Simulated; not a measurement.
**La started on an Al site in wurtzite AlN, 96 atoms, charge −1**

All numbers come from an electronic-structure code (PAW, plane waves, no spin–orbit coupling) at the single k point (¼, ¼, ¼) without its symmetry partners. The atoms were relaxed with PBEsol in a fixed cell; other functionals are single points on those atoms unless said otherwise. The valence top and gap of the host come from its small cell on a dense mesh, with the band extrema sought between the mesh points, lined up by the mean potential, PBEsol gap 4.09 eV, HSE06 gap 5.54 eV. The charge correction uses an assumed dielectric constant of 8.5.

Cell: a = 9.341 Å, b = 10.787 Å, c = 9.967 Å, α = 90.00°, β = 90.00°, γ = 90.00°.

Nearest atoms after relaxation, from the placed atom (for vacancies from the middle of the vacant sites): N at 2.27 Å, N at 2.28 Å, N at 2.29 Å, N at 2.34 Å, Al at 3.10 Å, N at 3.11 Å, Al at 3.13 Å, Al at 3.14 Å.

Chemical potentials μ are those of reference phases of the elements at zero temperature by the same functional (the usual solids, diamond for C, grey Sn, and the molecules H2, N2, O2, F2, Cl2, Br2 and S8).

```
functional  E(defect) − E(host) − Σ nμ + q·E_VBM (eV)  monopole (eV)  alignment (eV)  formation energy at E_F = VBM (eV)  moment (μB)                            wall time, shared host
    PBEsol                                       7.87           0.24           -0.24                                7.87          1.0  3.6 min on 7 threads of Neoverse-V2 (relaxation)
```

Estimate the formation energy and moment that HSE06 gives on these atoms.

9.25 eV at E_F = VBM (9.24 eV before the monopole term 0.24 eV and the alignment -0.23 eV), moment 1.0 μB.

HSE06 one-electron levels near the gap (the ten most localised at most), from the host's valence top, not corrected for the charge's images:

| level (eV) | spin | filling | atoms sharing it | element of the atom with most weight |
| --- | --- | --- | --- | --- |
| 0.17 | up | 1.00 | 11.2 | N |
| 0.21 | down | 1.00 | 12.0 | N |
| 0.34 | up | 1.00 | 10.3 | N |
| 0.38 | down | 1.00 | 9.3 | N |
| 0.49 | up | 1.00 | 7.2 | N |
| 0.51 | down | 1.00 | 6.7 | N |
| 0.63 | up | 1.00 | 7.4 | N |
| 0.68 | down | 1.00 | 7.2 | N |
| 5.46 | up | 1.00 | 11.0 | La |

The charge may sit partly in a band of the host, at the cell's one k point and not at the band edge; then the formation energy is too high and the charge correction doesn't apply as it stands.

All elements are taken at their own reference at once; growth conditions shift these energies, within the limits that competing phases set.

One k point and a cell of this size can leave errors of several tenths of an eV in such numbers.
